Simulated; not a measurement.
# Competing defect configurations in antifluorite Be2C, charge 0

Calculated with an electronic-structure code (density functional theory, PAW, plane waves); no spin–orbit coupling unless a column names it. Supercell Be63C31, charge 0, a = 8.621 Å, b = 8.621 Å, c = 8.621 Å, α = 90.00°, β = 90.00°, γ = 90.00°, the single k point (¼, ¼, ¼) without its symmetry partners. All starts hold the same atoms, so total energies compare directly. Each was relaxed with PBEsol in a fixed cell.

Starts (places in fractions of the cell):
- start 1: a Be vacancy and a C vacancy, 3.57 Å apart on the ideal sites at (0.375, 0.625, 0.625; 0.000, 0.500, 0.500)
- start 2: a Be vacancy and a C vacancy, 5.60 Å apart on the ideal sites at (0.375, 0.625, 0.625; 0.000, 0.000, 0.000)
- start 3: a Be vacancy and a C vacancy, 4.70 Å apart on the ideal sites at (0.375, 0.625, 0.625; 0.000, 0.000, 0.500)
- start 4: a Be vacancy and a C vacancy, 1.87 Å apart on the ideal sites at (0.375, 0.625, 0.625; 0.500, 0.500, 0.500)

Which start is likely to end lowest, and by about how much?

PBEsol: start 4, by 0.27 eV over the next.

```
  start  PBEsol energy above the lowest (eV)  moment (μB; PBEsol)      nearest atoms at the end (Å)
start 1                                 0.27                 0.0‡  Be 1.85, C 1.96, Be 1.96, C 1.96
start 2                                 0.42                 0.0‡   Be 1.96, C 1.96, C 1.96, C 1.97
start 3                                 0.38                 0.0‡   C 1.96, C 1.97, C 1.97, Be 1.97
start 4                                 0.00                 0.0‡   C 1.95, C 1.95, C 1.95, Be 1.96
```

By PBEsol the Boltzmann weight of the second against the lowest is about 0.05 at 1000 K, before site counts and vibrations. By PBEsol, against the pair started farthest apart (start 2), the nearest (start 4) lies 0.42 eV lower; the far pair isn't yet free of its partner and images.

Nearest atoms count from the first placed atom, else from the first vacant site. Each end is a point of small forces, not tested as a minimum, and a lower structure may exist that no start reached.

‡ the moment ended far from its start, and no run at another spin was made to compare.

Time and hardware: 4 timed runs behind this (PBEsol relaxation; inputs of 94 atoms) took 4.9 to 40 s of wall time each, on 7 to 8 threads of Arm Neoverse V2, plus one NVIDIA GB200 GPU for 2 of the runs. Launch command of the longest: `dft run in.yaml --threads 7 --pin off --max-ram 13300MiB --runs-dir r --events-out ev --progress --plain`. The hosts were shared with other jobs. The program was a development build.
